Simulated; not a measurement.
What DFT gives for MgGaPt

```yaml
crystal:
  lattice:
    - [4.28164, 0.02302, -0.07331]
    - [-2.12088, 3.77865, -0.03319]
    - [-0.09445, -0.10390, 5.80032]
  atoms:
    - { symbol: Ga, position: [0.32833, 0.65229, 0.74457] }
    - { symbol: Ga, position: [0.65095, 0.33605, 0.24527] }
    - { symbol: Pt, position: [0.31635, 0.66483, 0.25862] }
    - { symbol: Pt, position: [0.65738, 0.31504, 0.75074] }
    - { symbol: Mg, position: [0.99720, 0.01554, 0.00332] }
    - { symbol: Mg, position: [0.01322, 0.01421, 0.51029] }
```

Method: PBEsol, no spin polarisation; PAW, plane waves to 420 eV, 5×5×3 (shifted by 0.5, 0, 0.5 steps) mesh, methfessel-paxton occupations (width 0.0212 eV), atoms fixed.

Q: Where is the largest force?

A: The largest is on Mg6: 0.66 eV/Å, components (-0.29, -0.43, -0.40). It makes 156° with the line to a nearest neighbour, Pt4 at 2.73 Å, pointing away from it.

Q: Is it stable against the elements?

A: -0.66 eV an atom against the elements' usual phases (free molecules for gases, crystals otherwise, with no correction for O₂ or N₂), so it is bound against them; other compounds may still compete. Relaxing would lower it.

Q: Is the cell too large or too small?

A: The pressure is 3.4 GPa (compression positive), so with the atoms held at these fractions the cell would first expand. The principal stresses 0.4, 4.0, 5.9 GPa differ, so its shape would change too.

Q: Describe some of the short contacts.

A: Ga–Pt at 2.46 Å: least valence density 0.49 e/Å³ and ELF 0.39 there. Pt–Mg at 2.73 Å: least valence density 0.19 e/Å³ and ELF 0.12 there. Ga–Mg at 2.73 Å: least valence density 0.15 e/Å³ and ELF 0.13 there. Both are smooth PAW fields, read partly inside the augmentation spheres.

Q: Which element gives electrons and which takes them?

A: Bader charges in e: Mg +1.58, Ga +0.22, Pt -1.81 to -1.78. In the mean Mg gives up most and Pt takes most.

Q: What happens at the Fermi level?

A: It is a metal, with about 2.2 states/eV a cell as the mean within 0.25 eV of the Fermi level, mostly Ga p (46 %) and Pt d (24 %).

Origin: a known structure type with other elements, at an estimated volume, so it need not be a known compound. Caveats: the k mesh is coarse if the cell is a metal.

Time and hardware: the run behind this (6 atoms in its input) needed 81 s on one thread (processor not recorded). The program was a development build.
